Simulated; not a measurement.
## Two states of NiF$_{2}$

```
Ni F
1.0
     4.76131    0.00000    0.00000
     0.00000    4.76131    0.00000
     0.00000    0.00000    3.12986
Ni F
2 4
Direct
  0.00000 0.00000 0.00000
  0.50000 0.50000 0.50000
  0.30400 0.30400 0.00000
  0.69600 0.69600 0.00000
  0.80400 0.19600 0.50000
  0.19600 0.80400 0.50000
```

Method: PBEsol, with U_eff = 4.67 eV on Ni d (all-electron-ortho-atomic projectors); PAW, plane waves to 420 eV, 5×5×8 Γ-centred mesh, fermi-dirac occupations (width 0.0183 eV), atoms fixed.

State A: Ni1 up, Ni2 up (collinear spin). State B: Ni1 up, Ni2 down (collinear spin).

Task: Compare the two self-consistent states.

Result: State B is lower by 7.8 meV an atom at zero smearing.

```
state  free energy (meV/atom)  largest moment in a small sphere (μB)  net moment (μB/cell)  gap on mesh (eV)  pressure (GPa)  largest force (eV/Å)
    A                     7.8                                   1.75                  4.00              3.64            -6.3                  0.09
    B                     0.0                                   1.73                  0.00              4.09            -6.6                  0.07
```

Origin: a known structure type with other elements, at an estimated volume, so it need not be a known compound. Caveats: gaps of Fe, Co and Ni magnets come out low on these datasets; an odd or shifted mesh can miss the band edges, so this level's true gap may be smaller.

Time and hardware: of two timed runs behind this (inputs of 6 atoms), the shorter took 49 s of wall time and the longer 74 s, on one thread (processor not recorded). The program was a development build.
